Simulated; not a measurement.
The cell is B2SbAs, ordered on the zincblende lattice (I-42d) with 8 atoms a cell; cell and atoms were relaxed with r2SCAN. It is tetragonal, I-42d (No. 122); conventional cell a = 5.024 Å, c = 9.991 Å, 15.76 Å³ an atom. Around As lie 4 B at 2.09 Å; around B lie 2 As at 2.09 Å and 2 Sb at 2.26 Å; around Sb lie 4 B at 2.26 Å.

```yaml
crystal:
  lattice:
    - [-2.51185, 2.51185, 4.99573]
    - [2.51185, -2.51185, 4.99573]
    - [2.51185, 2.51185, -4.99573]
  atoms:
    - { symbol: As, position: [0.00000, 0.00000, 0.00000] }
    - { symbol: B, position: [0.62500, 0.65478, 0.52978] }
    - { symbol: As, position: [0.25000, 0.75000, 0.50000] }
    - { symbol: B, position: [0.90478, 0.37500, 0.02978] }
    - { symbol: Sb, position: [0.50000, 0.50000, 0.00000] }
    - { symbol: B, position: [0.12500, 0.09522, 0.47022] }
    - { symbol: Sb, position: [0.75000, 0.25000, 0.50000] }
    - { symbol: B, position: [0.34522, 0.87500, 0.97022] }
```

The questions ask for values computed with a plane-wave code on this geometry. No magnetic order. The prototype was imposed, so other structures may be more stable.

Given (8×8×8 mesh): r2SCAN gives an indirect gap of 1.10 eV, from Γ to Γ–M (0.35 of the way from Γ); the least direct gap is 1.16 eV at Γ.

(1) Estimate the gap with HSE06 on 4×4×4.

(2) Estimate the gap with PBE0 on 4×4×4.

(3) What do these levels agree on?

Answers

(1) With HSE06 the valence top lies at Γ and the conduction bottom at Γ–M (0.35 of the way from Γ), 1.51 eV higher; the smallest vertical gap, at Γ, is 1.58 eV. The gap differs by +0.41 eV from r2SCAN's.

(2) The PBE0 gap is indirect, 2.17 eV (Γ to Γ–M (0.35 of the way from Γ)), below the direct gap of 2.24 eV at Γ. The gap differs by +1.07 eV from r2SCAN's.

(3) All these functionals give a gap of the same kind, indirect.

Where an edge lies off the special points, it is a point of the mesh or the k point where a search put PBE's edge or least direct gap, reused for the other functionals, whose own edges may lie a little apart.

The meshes of the hybrids are coarse, so their gaps aren't converged to the digits shown.

PBE's own run along the path (0.95 eV) came before the search for the edges and missed one, so it isn't listed.

Cost: 7 timed runs behind this (inputs of 8 atoms) needed 16 s to 4.3 min of wall time each (median 41 s), on 4 threads of Intel Xeon Platinum 8259CL (Skylake/Cascade Lake). For example: PBE relaxation, 16 s; PBE band structure, 17 s; r2SCAN single point, 18 s; r2SCAN relaxation, 41 s; HSE06 single point, 3.5 min; PBE0 single point, 4.3 min. Launch command: `dft run input.yaml --threads 4 --pin off --max-ram 6451MiB --backend cpu --events-out ev --progress --plain --runs-dir out`. The times give a sense of scale, and aren't a controlled comparison. The hosts were shared with other jobs. The program was a development build.
